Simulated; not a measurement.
Input

```yaml
crystal:
  lattice:
    - [-2.1234371453, 1.970050183, 1.4004722563]
    - [1.970050183, -2.1234371453, 1.4004722563]
    - [2.6903736682, 2.6903736682, -1.6814007588]
  atoms:
    - { symbol: Cr, position: [0.9874097015, 0.0125902985, 1.0], spin: 3.025, spin_axis: [0, 0, 1] }
    - { symbol: Cr, position: [0.7625902985, 0.2374097015, 0.5], spin: -3.025, spin_axis: [0, 0, 1] }
hamiltonian:
  xc: r2scan
  pseudopotentials:
    kind: paw_fr
    paw:
      Cr: "pseudopotentials/Cr.paw"
basis:
  ecutwfc: 500
  fft_grid_basis: typed
kpoints:
  mp_grid: { grid: [14, 14, 9], shift: [0, 0, 0] }
magnetization:
  noncollinear: true
  spin_orbit: true
scf:
  occupations: { method: fermi_dirac, width: 0.05 }
output:
  write_density: true
  write_potential: true
  elf: true
  volumetric_format: npy
```

Output

```
Engine: dft, x86_64-unknown-linux-gnu
Pseudopotentials: kind: paw_fr
Pseudopotential: Cr, paw_fr, valence charge 14, recommended cutoff 500 eV (meta_gga) 
Functional definition: r2SCAN
  parameter k0 = 0.174
  parameter k1 = 0.065
  parameter a1 = 4.9479
  exchange = r2scan_x(k0 = k0, k1 = k1, a1 = a1)
  correlation = r2scan_c
Crystal: 2 atoms, lattice volume = 29.791 Å³
Basis set: ecut = 500 eV, 759 PW (Γ), exchange–correlation on 96×96×128 points (64 copies of the dense FFT grid, shifted against one another)
Bands: 36, of which v1, the nominal top of the filled ones, is band 28 counted from 1 (27 counted from 0)
Symmetry: 2 space group operations + 2 with time reversal
Magnetic group: BNS 15.87 (UNI 94), of the structure as read, at distance tolerance 3.1e-5 Å
k-points: 945 of 1764
Projection manifold: j_resolved (fully-relativistic pseudo-atomic orbitals)
Non-local potential: Cr, projectors of the file, l = 0: 3, l = 1: 4, l = 2: 6, l = 3: 2
PAW form: soft (Blöchl's): semilocal exchange-correlation on the pseudo side does not see the compensation charge
PAW frozen core: Cr, regenerated for the run's functional (the file was generated under x = pbe(κ = 0.804, μ = 0.2195149727645171), c = pbe(β = 0.06672455060314922))
PAW one-centre angular grid: Cr, 590 points (default); XC on 224 Gauss nodes
Initial density: superposition of atomic densities (chi_scale 0.1, normalization cell)
Starting moments: Σ|m| = 6.05 μB on 2 of 2 sites
Initial wavefunctions: pseudopotential atomic-orbital guess
Functional: x = r2scan, c = r2scan; τ floored in thin density (d = 2e-4 eV/Å³)
SCF iter   1: F=—  HF=-6762.795656 eV  |F-HF|=—  |Δ(HF+E_count)|=         —  Δρ=1.56e-1  dr2=6.56e0  dr2_τ=6.65e-2  dr2_m=1.41e0  ethr=3.10e-3  |M|=3.45e-16 ∫|m|=4.95e0 μB  |m|>n=0.0e0 m-floor=0.0e0 τ_xc=3.7e-16  β_m=1.00  ⟨swp⟩=6.4  Hψ=162553  notcnv=0  defer=15
SCF iter   2: F=—  HF=-6762.331080 eV  |F-HF|=—  |Δ(HF+E_count)|=   4.65e-1  Δρ=7.10e-2  dr2=1.52e0  dr2_τ=1.77e-2  dr2_m=1.75e-1  ethr=3.10e-3  |M|=5.28e-16 ∫|m|=5.58e0 μB  |m|>n=0.0e0 m-floor=0.0e0 τ_xc=6.0e-3  β_m=1.00  ⟨swp⟩=2.3  Hψ=72976  notcnv=0  defer=1160  κ⁻¹=1.0e0(r=1)
SCF iter   3: F=—  HF=-6762.100617 eV  |F-HF|=—  |Δ(HF+E_count)|=   2.30e-1  Δρ=5.08e-2  dr2=8.79e-2  dr2_τ=9.02e-3  dr2_m=1.76e-1  ethr=3.10e-3  |M|=6.09e-16 ∫|m|=6.14e0 μB  |m|>n=0.0e0 m-floor=0.0e0 τ_xc=6.8e-3  β_m=1.00  ⟨swp⟩=2.2  Hψ=59322  notcnv=0  defer=1160  κ⁻¹=3.1e-3(r=2)
SCF iter   4: F=—  HF=-6762.036480 eV  |F-HF|=—  |Δ(HF+E_count)|=   6.41e-2  Δρ=1.90e-2  dr2=1.27e-2  dr2_τ=1.14e-3  dr2_m=2.47e-2  ethr=3.14e-4  |M|=1.06e-15 ∫|m|=6.41e0 μB  |m|>n=0.0e0 m-floor=0.0e0 τ_xc=6.5e-3  β_m=1.00  ⟨swp⟩=2.8  Hψ=70289  notcnv=0  defer=1198  κ⁻¹=1.9e-4(r=3)
SCF iter   5: F=—  HF=-6762.068034 eV  |F-HF|=—  |Δ(HF+E_count)|=   3.16e-2  Δρ=7.71e-3  dr2=4.05e-3  dr2_τ=1.95e-4  dr2_m=4.05e-3  ethr=4.54e-5  |M|=1.61e-16 ∫|m|=6.52e0 μB  |m|>n=0.0e0 m-floor=0.0e0 τ_xc=5.7e-3  β_m=0.30  ⟨swp⟩=2.4  Hψ=51885  notcnv=0  defer=1218
Mixer restart at iter 5: flushing history
spin-set hold released at iteration 5 (site moments contracting): the magnetisation degrees of freedom join the quasi-Newton model from the next iteration; the mixer history was flushed
SCF iter   6: F=—  HF=-6762.122105 eV  |F-HF|=—  |Δ(HF+E_count)|=   5.41e-2  Δρ=7.87e-3  dr2=1.57e-3  dr2_τ=8.67e-5  dr2_m=4.23e-3  ethr=1.45e-5  |M|=8.50e-16 ∫|m|=6.55e0 μB  |m|>n=0.0e0 m-floor=0.0e0 τ_xc=5.4e-3  β_m=0.30  ⟨swp⟩=2.1  Hψ=65923  notcnv=0  defer=1226  κ⁻¹=1.0e0(r=1)
SCF iter   7: F=—  HF=-6762.174077 eV  |F-HF|=—  |Δ(HF+E_count)|=   5.20e-2  Δρ=8.12e-3  dr2=4.13e-4  dr2_τ=8.29e-5  dr2_m=4.50e-3  ethr=5.59e-6  |M|=1.03e-16 ∫|m|=6.63e0 μB  |m|>n=0.0e0 m-floor=0.0e0 τ_xc=5.0e-3  β_m=0.30  ⟨swp⟩=2.4  Hψ=67256  notcnv=0  defer=1228  κ⁻¹=2.1e-2(r=2)
SCF iter   8: F=—  HF=-6762.155345 eV  |F-HF|=—  |Δ(HF+E_count)|=   1.87e-2  Δρ=9.11e-3  dr2=9.31e-4  dr2_τ=1.08e-4  dr2_m=5.67e-3  ethr=1.48e-6  |M|=1.61e-16 ∫|m|=6.58e0 μB  |m|>n=0.0e0 m-floor=0.0e0 τ_xc=5.2e-3  β_m=0.30  ⟨swp⟩=2.1  Hψ=66259  notcnv=0  defer=1244  κ⁻¹=1.9e-2(r=3)
SCF iter   9: F=—  HF=-6762.182489 eV  |F-HF|=—  |Δ(HF+E_count)|=   2.71e-2  Δρ=1.03e-3  dr2=3.34e-5  dr2_τ=5.35e-6  dr2_m=7.26e-5  ethr=1.48e-6  |M|=8.04e-16 ∫|m|=6.80e0 μB  |m|>n=0.0e0 m-floor=0.0e0 τ_xc=4.3e-3  β_m=0.30  ⟨swp⟩=3.2  Hψ=83218  notcnv=0  defer=1262  κ⁻¹=6.0e-5(r=4)
SCF iter  10: F=—  HF=-6762.184668 eV  |F-HF|=—  |Δ(HF+E_count)|=   2.18e-3  Δρ=4.43e-4  dr2=3.99e-6  dr2_τ=9.47e-7  dr2_m=1.34e-5  ethr=1.19e-7  |M|=7.69e-16 ∫|m|=6.77e0 μB  |m|>n=0.0e0 m-floor=0.0e0 τ_xc=4.5e-3  β_m=0.30  ⟨swp⟩=2.7  Hψ=66124  notcnv=0  defer=1272  κ⁻¹=5.1e-5(r=5)
```

The run was cut off at its time limit.

The run behind this (2 atoms in its input) was stopped at its time limit after 11 min of wall time on one thread of Intel Xeon Platinum 8259CL (Skylake/Cascade Lake). The command was `dft run input.yaml --threads 1 --pin off --max-ram 3584MiB --backend cpu --events-out ev --progress --plain --runs-dir out`. The host was shared, so the time is rough. The program was a development build.
